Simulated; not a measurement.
Computed with DFT PBE, scalar-relativistic, plane waves, PAW. All cells share a 420 eV cutoff and Γ-centred k meshes spaced at most about 0.3 Å⁻¹ (about 0.25 or finer for metals, 2π included). No spin polarisation.

These are static total energies at zero pressure.

Question: Order these relaxed structures of Ca₂ZrN₃ by energy, lowest first, with the energy over the lowest of them.
A.

```xyz
6
Lattice="3.2218 -1.7200 0.0000 3.2218 1.7200 0.0000 -0.8788 0.0000 8.8468" Properties=species:S:1:pos:R:3 pbc="T T T"
Ca    0.7184    0.0000    5.7549
Ca    5.5237    0.0000    2.7394
Zr    3.5825    0.0000    0.0369
N     3.6212    0.0000    3.8259
N     1.4852    0.0000    0.7214
N     2.6076    0.0000    4.6152
```

B.

```xyz
6
Lattice="3.3516 0.0000 0.0000 -1.6758 2.9026 0.0000 0.0000 0.0000 8.6655" Properties=species:S:1:pos:R:3 pbc="T T T"
Ca    0.0000    1.9350    7.1829
Ca    1.6758    0.9675    1.4825
Zr    0.0000    0.0000    4.3327
N     0.0000    0.0000    0.0000
N     0.0000    1.9350    3.1520
N     1.6758    0.9675    5.5135
```

C.

```xyz
6
Lattice="3.2648 0.0000 0.0000 0.0000 3.2648 0.0000 0.0000 0.0000 7.8417" Properties=species:S:1:pos:R:3 pbc="T T T"
Ca    1.6324    0.0000    5.2351
Ca    0.0000    1.6324    2.6066
Zr    1.6324    1.6324    0.0000
N     1.6324    0.0000    2.0450
N     0.0000    1.6324    5.7967
N     0.0000    0.0000    0.0000
```

Answer: B (0 meV/atom), A (382 meV/atom), C (614 meV/atom). Forms: B P-3m1; A Cm; C P-4m2. Counting N atoms around Ca and Zr (those within 1.25 times the shortest such distance or 1.15 times the sum of covalent radii; a plus sign parts nearer from farther groups; a slash parts the counts of unlike sites): B has Ca 6, Zr 6; A has Ca 1+4/1+6, Zr 3; C has Ca 4, Zr 4+4. A holds N–N pairs (shortest 1.28 Å) (bonds between like non-metal atoms; other contacts aren't counted). Origin: A, invented, then shaken at random and relaxed again; B and C, invented.

A magnetic state wasn't ruled out in cells without spin, among them P-3m1, Cm, P-4m2. Cells relaxed within their symmetry can be saddle points. Some types were kept out of the candidates beforehand, so the set may lack a known form.
